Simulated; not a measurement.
## GdCo2B2 in the ThCr2Si2-type structure

Level of theory: DFT, PBE, scalar-relativistic, collinear spin; plane waves to 420 eV with PAW datasets, 12×12×12 k-mesh, Gaussian smearing of 0.05 eV. The datasets are the program's generated set soft_2.

```yaml
crystal:
  lattice:
    - [-1.77774, 1.77774, 4.79293]
    - [1.77774, -1.77774, 4.79293]
    - [1.77774, 1.77774, -4.79293]
  atoms:
    - { symbol: Gd, position: [0.00000, 0.00000, 0.00000] }
    - { symbol: Co, position: [0.75000, 0.25000, 0.50000] }
    - { symbol: Co, position: [0.25000, 0.75000, 0.50000] }
    - { symbol: B, position: [0.34463, 0.34463, 0.00000] }
    - { symbol: B, position: [0.65537, 0.65537, 0.00000] }
```

The Crystallography Open Database holds a cell of this formula and space group, from which this one stands far in volume, proportions or bonds. The database's entry of this formula in the relaxed cell's space group, I4/mmm, has axes of 3.573 × 3.573 × 9.540 Å and 12.18 Å³/atom (1973), the relaxed one 3.555 × 3.555 × 9.586 Å and 12.12.

Magnetic state: ferromagnetic, site spin moments Gd 6.95 μB.

The run above is the reference. The same cell was run again with other input settings; several of them aren't fit for production, so the rows show the settings' effect and aren't properties of the material.

| keys changed | outcome | ΔE (meV/atom) | P (GPa) | gap on the mesh (eV) | cell moment (μB) | largest force component (eV/Å) | SCF iterations | rough core-seconds | new warnings |
| --- | --- | --- | --- | --- | --- | --- | --- | --- | --- |
| none (reference) | converged | 0.0 | 0.0 | metal | 7.00 | 0.000 | – | – | – |
| basis.ecutrho_ratio: 4 → 6; hamiltonian.pseudopotentials: {"kind": "paw", "source": "jth"} | refused | – | – | – | – | – | 0 | 0.1 | – |
| scf.n_extra_bands: 4 | refused | – | – | – | – | – | 0 | 0.1 | – |
| scf.occupations.method: "gaussian" → "cold"; scf.occupations.width: 0.05 → 0.15; hamiltonian.xc: "pbe" → "revpbe"; basis.ecutrho_ratio: 4 → 9 | converged | – | 2.9 | metal | 6.99 | 0.092 | 16 | 100 | – |
| hamiltonian.hubbard: {"sites": [{"species": "Co", "l": "d", "u_eff": 2.0}], "double_counting": "fll"}; basis.xc_grid: 3; scf.occupations.method: "gaussian" → "fermi_dirac"; scf.occupations.width: 0.05 → 0.01 | converged | – | -0.2 | metal | 6.97 | 0.135 | 16 | 80 | filled band counts differ across k points |

ΔE is the energy with the smearing extrapolated to zero. It is left out where the change alters the Hamiltonian or the spin treatment. The varied runs start from atomic densities (corrected by the program's trained start where that serves), with the default search for lower states unless a row changes it, while the reference went on from a saved state, so a magnet may end in another state whatever the setting.

- Message for «scf.n_extra_bands: 4»: inconsistent input (scf.n_extra_bands): n_bands = 33 cannot host the net starting moment |Σ_I m_I| = 10.0000 μB: with N_el = 58 the majority spin channel must hold (N_el + |M|)/2 = 34.0000 electrons at no more than one per band — at least 34 bands (33 bands cap the reachable moment at 2·n_bands − N_el = 8.0000 μB); …

(1) What happens with these changes: basis.xc_grid: 1; scf.mixing.preconditioner: "ldos"; scf.occupations.method: "gaussian" → "cold"; scf.occupations.width: 0.05 → 0.001?

(2) What happens with these changes: basis.ecutwfc: 420 → "400 eV"; scf.lower_state_search: "off"; hamiltonian.xc: "pbe" → "pbesol"?

Answers:

(1) outcome converged, ΔE (meV/atom) 0.0, P (GPa) 0.0, gap on the mesh (eV) metal, cell moment (μB) 6.98, largest force component (eV/Å) 0.005, SCF iterations 17, rough core-seconds 60.

(2) outcome converged, P (GPa) -6.1, gap on the mesh (eV) metal, cell moment (μB) 7.00, largest force component (eV/Å) 0.133, SCF iterations 19, rough core-seconds 60, new warnings cutoff below recommended.

3 further runs (cut off, refused for memory, with changed atoms or starts, or in doubt) are left out.

Of the reference: Without a U the 4f levels of Gd lie too near the Fermi level, so their share of the states there, and what hangs on it, is overstated. Scalar-relativistic only: spin–orbit splittings of the heavy atoms' levels are missing. The run wasn't fully tested for a lower electronic state. Site moments are of spin, integrated over atomic spheres.

Hardware for the timed runs behind this: 4 threads of Arm Neoverse V2. The machines were shared with other jobs. The program was a development build.
